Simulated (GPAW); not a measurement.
# Settings that the conductance of CO in line between two K chains needs, part 3 of 4

Aim: the cheapest settings that leave the conductance of CO in line between two K chains unchanged.

GPAW 26.7.0; GPAW LCAO, PAW setups; Landauer transmission from Green's functions with principal layers (ASE), zero bias.

So far, conductance (G₀): step 2 (base settings) 4.1e-4; step 13 (energies [-3, 3, 0.2] eV) 3.4e-4; step 14 (energies [-3, 3, 0.1] eV) 4.0e-4; step 15 (energies [-3, 3, 0.025] eV) 4.2e-4; step 16 (energies [-3, 3, 0.0125] eV) 4.2e-4.

## 18. Varying the width of the vacuum box

The images of the wire across the vacuum must not overlap or polarise each other.

This step: GPAW LCAO, PAW setups; Landauer transmission from Green's functions with principal layers (ASE), zero bias (GPAW 26.7.0).

The cell differs from the one that the last finished run ended in (a 9.000 → 5.000 Å, b 9.000 → 5.000 Å).

File run.py:

```python
import json
import numpy as np
from ase import Atoms
from ase.transport.calculators import TransportCalculator
from gpaw import GPAW, FermiDirac
from gpaw.lcao.tools import get_lcao_hamiltonian
from scipy.linalg import eigh

# The junction with lead layers at both ends, along the third cell vector
device = Atoms(
    ['K', 'K', 'K', 'K', 'K', 'C', 'O', 'K', 'K', 'K', 'K', 'K'],
    positions=[
        [2.50000, 2.50000, 2.05000],
        [2.50000, 2.50000, 6.15000],
        [2.50000, 2.50000, 10.25000],
        [2.50000, 2.50000, 14.35000],
        [2.50000, 2.50000, 18.45000],
        [2.50000, 2.50000, 20.98430],
        [2.50000, 2.50000, 22.14430],
        [2.50000, 2.50000, 24.56850],
        [2.50000, 2.50000, 28.66850],
        [2.50000, 2.50000, 32.76850],
        [2.50000, 2.50000, 36.86850],
        [2.50000, 2.50000, 40.96850]],
    cell=[[5.0, 0.0, 0.0], [0.0, 5.0, 0.0], [0.0, 0.0, 43.0185]],
    pbc=True)

# One principal layer of the lead: the first 3 atoms of the device
lead = Atoms(
    ['K', 'K', 'K'],
    positions=[
        [2.50000, 2.50000, 2.05000],
        [2.50000, 2.50000, 6.15000],
        [2.50000, 2.50000, 10.25000]],
    cell=[[5.0, 0.0, 0.0], [0.0, 5.0, 0.0], [0.0, 0.0, 12.3]],
    pbc=True)

settings = dict(mode='lcao', basis='dzp', xc='LDA', h=0.18,
                occupations=FermiDirac(0.1), maxiter=250,
                mixer=dict(beta=0.1, nmaxold=8, weight=100.0),
                convergence=dict(density=0.0001))
energies = np.arange(-3, 3 + 1e-9, 0.075)
eta = 0.0001
n1, n2 = 1, 1
# k and -k transmit alike, so half of the mesh across the current serves
mesh = [(i, j) for i in range(n1) for j in range(n2) if (i, j) <= (-i % n1, -j % n2)]
weights = np.array([1 if (i, j) == (-i % n1, -j % n2) else 2 for i, j in mesh]) / (n1 * n2)

# [... helper functions left out ...]
fermi_lead = ground_state(lead, (1, 1, 9), 'lead.txt')
fermi_device = ground_state(device, (1, 1, 2), 'device.txt')
# [... loop over the mesh left out, but for ...]
        # Shift the lead onto the potential of the device's first layer
        shift = ((H[:, 0, 0] - H0[:, 0, 0]) / S0[0, 0]).real.mean()
# [...]
kT = 8.617333e-5 * 200
bias = [0.1, 0.2, 0.5, 1.0, 1.5, 2.0]
# [... integrals and printing left out ...]
```

Command:

```console
$ OMP_NUM_THREADS=1 OPENBLAS_NUM_THREADS=2 python run.py
```

What it wrote:

```text
basis functions: device 216, principal layer 57
Fermi level: lead -1.1713 eV, device -1.0158 eV; lead shifted by -0.0007 eV
largest coupling past the next layer 3.37e-07 eV, largest misfit of the first layer 0.034 eV
  E-E_F (eV)   T (one spin)  channels
    -3.000    1.8033e-08    0.0000
    -2.925    1.8054e-08    0.0000
    -2.850    1.8075e-08    0.0000
    -2.775    1.8095e-08    0.0000
    -2.700    1.8115e-08    0.0000
    -2.625    1.8135e-08    0.0000
    -2.550    1.8154e-08    0.0000
    -2.475    1.8173e-08    0.0000
    -2.400    1.8191e-08    0.0000
    -2.325    1.8210e-08    0.0000
    -2.250    1.8227e-08    0.0000
    -2.175    1.8245e-08    0.0000
    -2.100    1.8262e-08    0.0000
    -2.025    1.8278e-08    0.0000
    -1.950    1.8295e-08    0.0000
    -1.875    1.8310e-08    0.0000
[...]
2.475    8.4883e-01    1.0000
     2.550    8.6545e-01    1.0000
     2.625    8.7987e-01    1.0000
     2.700    8.9244e-01    1.0000
     2.775    9.0351e-01    1.0000
     2.850    9.1337e-01    1.0000
     2.925    9.2221e-01    1.0000
     3.000    9.3010e-01    1.0000
conductance at 200 K: 0.024077 G0 a cell; thermopower -17.67 uV/K
current from the zero-bias T(E) at 0.1 V: 0.18569 uA
current from the zero-bias T(E) at 0.2 V: 0.36769 uA
current from the zero-bias T(E) at 0.5 V: 0.88584 uA
current from the zero-bias T(E) at 1.0 V: 1.8774 uA
current from the zero-bias T(E) at 1.5 V: 3.5053 uA
current from the zero-bias T(E) at 2.0 V: 6.2792 uA
```

The job ended after 6.5 min (2 threads of Intel Xeon 6975P-C (Granite Rapids), shared host; peak memory 1.2 GiB).

Numbers from this step:

```
conductance                                    : 0.02408 G₀
thermopower                                    : -17.67 μV/K
largest coupling past the next principal layer : 3.37e-7 eV
largest misfit of the first principal layer    : 0.03363 eV
shift that aligns the lead                     : -6.99e-4 eV
transmission at the Fermi level (one spin)     : 0.02444
```

One spin. Transmission, zone mean against energy, zero at the Fermi level:

| energy (eV) | transmission, zone mean |
| --- | --- |
| -3.0000 | 1.8e-8 |
| -2.7750 | 1.8e-8 |
| -2.4750 | 1.8e-8 |
| -2.2500 | 1.8e-8 |
| -2.0250 | 1.8e-8 |
| -1.7250 | 1.8e-8 |
| -1.5000 | 1.8e-8 |
| -1.2750 | 1.8e-8 |
| -0.9750 | 1.8e-8 |
| -0.7500 | 1.9e-8 |
| -0.5250 | 2.0e-8 |
| -0.2250 | 0.00501 |
| 0.0000 | 0.0244 |
| 0.2250 | 0.0387 |
| 0.5250 | 0.0663 |
| 0.7500 | 0.109 |
| 0.9750 | 0.173 |
| 1.2750 | 0.295 |
| 1.5000 | 0.409 |
| 1.7250 | 0.439 |
| 2.0250 | 0.700 |
| 2.2500 | 0.784 |
| 2.4750 | 0.849 |
| 2.7750 | 0.904 |
| 3.0000 | 0.930 |

Crossings of the lead's bands, unfolded to its shortest repeat. Table of open channels, zone mean by energy, zero at the Fermi level:

energy (eV), open channels, zone mean and a bar:
```
    -3.00       0.00 
    -2.85       0.00 
    -2.70       0.00 
    -2.55       0.00 
    -2.33       0.00 
    -2.17       0.00 
    -2.02       0.00 
    -1.88       0.00 
    -1.73       0.00 
    -1.57       0.00 
    -1.35       0.00 
    -1.20       0.00 
    -1.05       0.00 
    -0.90       0.00 
    -0.75       0.00 
    -0.60       1.00 ##############################
    -0.38       1.00 ##############################
    -0.23       1.00 ##############################
    -0.07       1.00 ##############################
     0.00       1.00 ##############################
     0.07       1.00 ##############################
     0.23       1.00 ##############################
     0.38       1.00 ##############################
     0.60       1.00 ##############################
     0.75       1.00 ##############################
     0.90       1.00 ##############################
     1.05       1.00 ##############################
     1.20       1.00 ##############################
     1.35       1.00 ##############################
     1.57       1.00 ##############################
     1.73       1.00 ##############################
     1.88       1.00 ##############################
     2.02       1.00 ##############################
     2.17       1.00 ##############################
     2.33       1.00 ##############################
     2.55       1.00 ##############################
     2.70       1.00 ##############################
     2.85       1.00 ##############################
     3.00       1.00 ##############################
```

Not self-consistent under bias; the bias window is split evenly. Table of current through one cell, from the zero-bias transmission by bias:

| bias (V) | current through one cell, from the zero-bias transmission (μA) |
| --- | --- |
| 0.100 | 0.186 |
| 0.200 | 0.368 |
| 0.500 | 0.886 |
| 1.000 | 1.88 |
| 1.500 | 3.51 |
| 2.000 | 6.28 |

The conductance, 0.0241 G₀, lies a factor of 59 above that of the base run.

## 19. Width of the vacuum box, box 6 × 6 Å

The cell differs from the one that the last finished run ended in (a 5.000 → 6.000 Å, b 5.000 → 6.000 Å).

run.py, as its differences from that of step 18:

```diff
@@ -12,15 +12,15 @@
     positions=[
-        [2.50000, 2.50000, 2.05000],
-        [2.50000, 2.50000, 6.15000],
-        [2.50000, 2.50000, 10.25000],
-        [2.50000, 2.50000, 14.35000],
-        [2.50000, 2.50000, 18.45000],
-        [2.50000, 2.50000, 20.98430],
-        [2.50000, 2.50000, 22.14430],
-        [2.50000, 2.50000, 24.56850],
-        [2.50000, 2.50000, 28.66850],
-        [2.50000, 2.50000, 32.76850],
-        [2.50000, 2.50000, 36.86850],
-        [2.50000, 2.50000, 40.96850]],
-    cell=[[5.0, 0.0, 0.0], [0.0, 5.0, 0.0], [0.0, 0.0, 43.0185]],
+        [3.00000, 3.00000, 2.05000],
+        [3.00000, 3.00000, 6.15000],
+        [3.00000, 3.00000, 10.25000],
+        [3.00000, 3.00000, 14.35000],
+        [3.00000, 3.00000, 18.45000],
+        [3.00000, 3.00000, 20.98430],
+        [3.00000, 3.00000, 22.14430],
+        [3.00000, 3.00000, 24.56850],
+        [3.00000, 3.00000, 28.66850],
+        [3.00000, 3.00000, 32.76850],
+        [3.00000, 3.00000, 36.86850],
+        [3.00000, 3.00000, 40.96850]],
+    cell=[[6.0, 0.0, 0.0], [0.0, 6.0, 0.0], [0.0, 0.0, 43.0185]],
     pbc=True)
@@ -31,6 +31,6 @@
     positions=[
-        [2.50000, 2.50000, 2.05000],
-        [2.50000, 2.50000, 6.15000],
-        [2.50000, 2.50000, 10.25000]],
-    cell=[[5.0, 0.0, 0.0], [0.0, 5.0, 0.0], [0.0, 0.0, 12.3]],
+        [3.00000, 3.00000, 2.05000],
+        [3.00000, 3.00000, 6.15000],
+        [3.00000, 3.00000, 10.25000]],
+    cell=[[6.0, 0.0, 0.0], [0.0, 6.0, 0.0], [0.0, 0.0, 12.3]],
     pbc=True)
```

What it wrote:

```text
basis functions: device 216, principal layer 57
Fermi level: lead -1.5151 eV, device -1.3957 eV; lead shifted by -0.0021 eV
largest coupling past the next layer 3.38e-07 eV, largest misfit of the first layer 0.023 eV
  E-E_F (eV)   T (one spin)  channels
    -3.000    7.3766e-12    0.0000
    -2.925    7.3291e-12    0.0000
    -2.850    7.2808e-12    0.0000
    -2.775    7.2318e-12    0.0000
    -2.700    7.1820e-12    0.0000
    -2.625    7.1315e-12    0.0000
    -2.550    7.0802e-12    0.0000
    -2.475    7.0282e-12    0.0000
    -2.400    6.9756e-12    0.0000
    -2.325    6.9222e-12    0.0000
    -2.250    6.8682e-12    0.0000
    -2.175    6.8135e-12    0.0000
    -2.100    6.7583e-12    0.0000
    -2.025    6.7025e-12    0.0000
    -1.950    6.6463e-12    0.0000
    -1.875    6.5897e-12    0.0000
[...]
2.475    8.7845e-01    1.0000
     2.550    8.9551e-01    1.0000
     2.625    9.0928e-01    1.0000
     2.700    9.2061e-01    1.0000
     2.775    9.3024e-01    1.0000
     2.850    9.3880e-01    1.0000
     2.925    9.4671e-01    1.0000
     3.000    9.5417e-01    1.0000
conductance at 200 K: 0.017197 G0 a cell; thermopower -18.34 uV/K
current from the zero-bias T(E) at 0.1 V: 0.13292 uA
current from the zero-bias T(E) at 0.2 V: 0.26471 uA
current from the zero-bias T(E) at 0.5 V: 0.65845 uA
current from the zero-bias T(E) at 1.0 V: 1.5011 uA
current from the zero-bias T(E) at 1.5 V: 3.076 uA
current from the zero-bias T(E) at 2.0 V: 6.0724 uA
```

Run time: 3.6 min. Hardware: 2 threads; peak memory 1.2 GiB.

This step gave:

```
conductance                                    : 0.01720 G₀
thermopower                                    : -18.34 μV/K
largest coupling past the next principal layer : 3.38e-7 eV
largest misfit of the first principal layer    : 0.02324 eV
shift that aligns the lead                     : -0.002074 eV
transmission at the Fermi level (one spin)     : 0.01738
```

One spin. Transmission, zone mean against energy, zero at the Fermi level:

| energy (eV) | transmission, zone mean |
| --- | --- |
| -3.00 | 7.4e-12 |
| -2.77 | 7.2e-12 |
| -2.55 | 7.1e-12 |
| -2.40 | 7.0e-12 |
| -2.17 | 6.8e-12 |
| -1.95 | 6.6e-12 |
| -1.73 | 6.5e-12 |
| -1.57 | 6.4e-12 |
| -1.35 | 6.2e-12 |
| -1.12 | 6.1e-12 |
| -0.90 | 6.0e-12 |
| -0.75 | 6.2e-12 |
| -0.53 | 1.3e-7 |
| -0.30 | 0.00176 |
| -0.07 | 0.0123 |
| 0.00 | 0.0174 |
| 0.07 | 0.0219 |
| 0.30 | 0.0351 |
| 0.53 | 0.0605 |
| 0.75 | 0.111 |
| 0.90 | 0.162 |
| 1.12 | 0.268 |
| 1.35 | 0.422 |
| 1.57 | 0.640 |
| 1.65 | 0.764 |
| 1.73 | 6.3e-6 |
| 1.95 | 0.586 |
| 2.17 | 0.763 |
| 2.40 | 0.857 |
| 2.55 | 0.896 |
| 2.77 | 0.930 |
| 3.00 | 0.954 |

Crossings of the lead's bands, unfolded to its shortest repeat. The open channels, zone mean by energy, zero at the Fermi level:

| energy (eV) | open channels, zone mean |
| --- | --- |
| -3.00 | 0 |
| -2.77 | 0 |
| -2.55 | 0 |
| -2.40 | 0 |
| -2.17 | 0 |
| -1.95 | 0 |
| -1.73 | 0 |
| -1.57 | 0 |
| -1.35 | 0 |
| -1.12 | 0 |
| -0.90 | 0 |
| -0.75 | 0 |
| -0.53 | 1 |
| -0.30 | 1 |
| -0.07 | 1 |
| 0.00 | 1 |
| 0.07 | 1 |
| 0.30 | 1 |
| 0.53 | 1 |
| 0.75 | 1 |
| 0.90 | 1 |
| 1.12 | 1 |
| 1.35 | 1 |
| 1.57 | 1 |
| 1.73 | 0 |
| 1.95 | 1 |
| 2.17 | 1 |
| 2.40 | 1 |
| 2.55 | 1 |
| 2.77 | 1 |
| 3.00 | 1 |

Not self-consistent under bias; the bias window is split evenly. The current through one cell, from the zero-bias transmission by bias:

| bias (V) | current through one cell, from the zero-bias transmission (μA) |
| --- | --- |
| 0.100 | 0.133 |
| 0.200 | 0.265 |
| 0.500 | 0.658 |
| 1.000 | 1.50 |
| 1.500 | 3.08 |
| 2.000 | 6.07 |

The conductance, 0.0172 G₀, lies a factor of 42 above that of the base run.

## 20. Varying the width of the vacuum box, box 7.5 × 7.5 Å

The cell differs from the one that the last finished run ended in (a 6.000 → 7.500 Å, b 6.000 → 7.500 Å).

run.py, as its differences from that of step 19:

```diff
@@ -12,15 +12,15 @@
     positions=[
-        [3.00000, 3.00000, 2.05000],
-        [3.00000, 3.00000, 6.15000],
-        [3.00000, 3.00000, 10.25000],
-        [3.00000, 3.00000, 14.35000],
-        [3.00000, 3.00000, 18.45000],
-        [3.00000, 3.00000, 20.98430],
-        [3.00000, 3.00000, 22.14430],
-        [3.00000, 3.00000, 24.56850],
-        [3.00000, 3.00000, 28.66850],
-        [3.00000, 3.00000, 32.76850],
-        [3.00000, 3.00000, 36.86850],
-        [3.00000, 3.00000, 40.96850]],
-    cell=[[6.0, 0.0, 0.0], [0.0, 6.0, 0.0], [0.0, 0.0, 43.0185]],
+        [3.75000, 3.75000, 2.05000],
+        [3.75000, 3.75000, 6.15000],
+        [3.75000, 3.75000, 10.25000],
+        [3.75000, 3.75000, 14.35000],
+        [3.75000, 3.75000, 18.45000],
+        [3.75000, 3.75000, 20.98430],
+        [3.75000, 3.75000, 22.14430],
+        [3.75000, 3.75000, 24.56850],
+        [3.75000, 3.75000, 28.66850],
+        [3.75000, 3.75000, 32.76850],
+        [3.75000, 3.75000, 36.86850],
+        [3.75000, 3.75000, 40.96850]],
+    cell=[[7.5, 0.0, 0.0], [0.0, 7.5, 0.0], [0.0, 0.0, 43.0185]],
     pbc=True)
@@ -31,6 +31,6 @@
     positions=[
-        [3.00000, 3.00000, 2.05000],
-        [3.00000, 3.00000, 6.15000],
-        [3.00000, 3.00000, 10.25000]],
-    cell=[[6.0, 0.0, 0.0], [0.0, 6.0, 0.0], [0.0, 0.0, 12.3]],
+        [3.75000, 3.75000, 2.05000],
+        [3.75000, 3.75000, 6.15000],
+        [3.75000, 3.75000, 10.25000]],
+    cell=[[7.5, 0.0, 0.0], [0.0, 7.5, 0.0], [0.0, 0.0, 12.3]],
     pbc=True)
```

What it wrote:

```text
basis functions: device 216, principal layer 57
Fermi level: lead -1.7592 eV, device -1.6495 eV; lead shifted by -0.0053 eV
largest coupling past the next layer 3.39e-07 eV, largest misfit of the first layer 0.037 eV
  E-E_F (eV)   T (one spin)  channels
    -3.000    5.1681e-12    0.0000
    -2.925    5.3660e-12    0.0000
    -2.850    5.5717e-12    0.0000
[...]
2.925    1.5078e+00    3.0000
     3.000    1.5237e+00    3.0000
conductance at 200 K: 0.0011632 G0 a cell; thermopower -48.07 uV/K
current from the zero-bias T(E) at 0.1 V: 0.0091724 uA
current from the zero-bias T(E) at 0.2 V: 0.019402 uA
current from the zero-bias T(E) at 0.5 V: 0.066861 uA
current from the zero-bias T(E) at 1.0 V: 0.27376 uA
current from the zero-bias T(E) at 1.5 V: 0.80966 uA
current from the zero-bias T(E) at 2.0 V: 2.062 uA
```

Elapsed: 2.6 min, on 2 threads; peak memory 1.5 GiB.

One spin. Table of transmission, zone mean by energy, zero at the Fermi level:

energy (eV), log10 transmission, zone mean and a bar from the least value:
```
    -3.00      -11.3 
    -2.77      -11.2 
    -2.55      -11.2 
    -2.40      -11.2 
    -2.17      -11.1 
    -1.95      -11.1 #
    -1.73      -11.0 #
    -1.57      -11.0 #
    -1.35      -10.9 #
    -1.12      -10.9 #
    -0.90      -10.8 #
    -0.75      -10.8 #
    -0.53       -2.6 #######################
    -0.30       -3.9 ###################
    -0.07       -3.3 #####################
     0.00       -2.9 ######################
     0.07       -2.7 #######################
     0.30       -2.2 ########################
     0.53       -1.8 #########################
     0.75       -1.4 ##########################
     0.90       -1.2 ##########################
     1.12       -0.9 ###########################
     1.35       -0.6 ############################
     1.57       -0.4 ############################
     1.73       -6.5 ############
     1.95       -0.6 ############################
     2.17       -0.2 #############################
     2.40        0.1 ##############################
     2.55        0.2 ##############################
     2.77        0.2 ##############################
     3.00        0.2 ##############################
```

The conductance, 0.00116 G₀, lies 186 % above that of the base run.

## 21. Width of the vacuum box, box 11 × 11 Å

The cell differs from the one that the last finished run ended in (a 7.500 → 11.000 Å, b 7.500 → 11.000 Å).

run.py, as its differences from that of step 20:

```diff
@@ -12,15 +12,15 @@
     positions=[
-        [3.75000, 3.75000, 2.05000],
-        [3.75000, 3.75000, 6.15000],
-        [3.75000, 3.75000, 10.25000],
-        [3.75000, 3.75000, 14.35000],
-        [3.75000, 3.75000, 18.45000],
-        [3.75000, 3.75000, 20.98430],
-        [3.75000, 3.75000, 22.14430],
-        [3.75000, 3.75000, 24.56850],
-        [3.75000, 3.75000, 28.66850],
-        [3.75000, 3.75000, 32.76850],
-        [3.75000, 3.75000, 36.86850],
-        [3.75000, 3.75000, 40.96850]],
-    cell=[[7.5, 0.0, 0.0], [0.0, 7.5, 0.0], [0.0, 0.0, 43.0185]],
+        [5.50000, 5.50000, 2.05000],
+        [5.50000, 5.50000, 6.15000],
+        [5.50000, 5.50000, 10.25000],
+        [5.50000, 5.50000, 14.35000],
+        [5.50000, 5.50000, 18.45000],
+        [5.50000, 5.50000, 20.98430],
+        [5.50000, 5.50000, 22.14430],
+        [5.50000, 5.50000, 24.56850],
+        [5.50000, 5.50000, 28.66850],
+        [5.50000, 5.50000, 32.76850],
+        [5.50000, 5.50000, 36.86850],
+        [5.50000, 5.50000, 40.96850]],
+    cell=[[11.0, 0.0, 0.0], [0.0, 11.0, 0.0], [0.0, 0.0, 43.0185]],
     pbc=True)
@@ -31,6 +31,6 @@
     positions=[
-        [3.75000, 3.75000, 2.05000],
-        [3.75000, 3.75000, 6.15000],
-        [3.75000, 3.75000, 10.25000]],
-    cell=[[7.5, 0.0, 0.0], [0.0, 7.5, 0.0], [0.0, 0.0, 12.3]],
+        [5.50000, 5.50000, 2.05000],
+        [5.50000, 5.50000, 6.15000],
+        [5.50000, 5.50000, 10.25000]],
+    cell=[[11.0, 0.0, 0.0], [0.0, 11.0, 0.0], [0.0, 0.0, 12.3]],
     pbc=True)
```

What it wrote:

```text
basis functions: device 216, principal layer 57
Fermi level: lead -2.0080 eV, device -1.9035 eV; lead shifted by -0.0080 eV
largest coupling past the next layer 3.39e-07 eV, largest misfit of the first layer 0.045 eV
  E-E_F (eV)   T (one spin)  channels
    -3.000    6.1545e-13    0.0000
    -2.925    6.2147e-13    0.0000
    -2.850    6.2730e-13    0.0000
[...]
2.925    1.8570e+00    3.0000
     3.000    1.8384e+00    3.0000
conductance at 200 K: 0.0014661 G0 a cell; thermopower 16.74 uV/K
current from the zero-bias T(E) at 0.1 V: 0.011326 uA
current from the zero-bias T(E) at 0.2 V: 0.022495 uA
current from the zero-bias T(E) at 0.5 V: 0.053825 uA
current from the zero-bias T(E) at 1.0 V: 0.11268 uA
current from the zero-bias T(E) at 1.5 V: 0.16112 uA
current from the zero-bias T(E) at 2.0 V: 0.22177 uA
```

Wall time 1.8 min (2 threads); peak memory 2.5 GiB.

(Part 3 of 4 ends here.)

[Logs are printed without paths, hosts, clocks, repeated set-up lines and the standing remarks that a program may print on its own settings, such as how far it seeks lower states.]

[Hosts, paths, dates, database ids (printed as entryN), source tags and the programs' standing remarks are cut or masked in the printed files.]
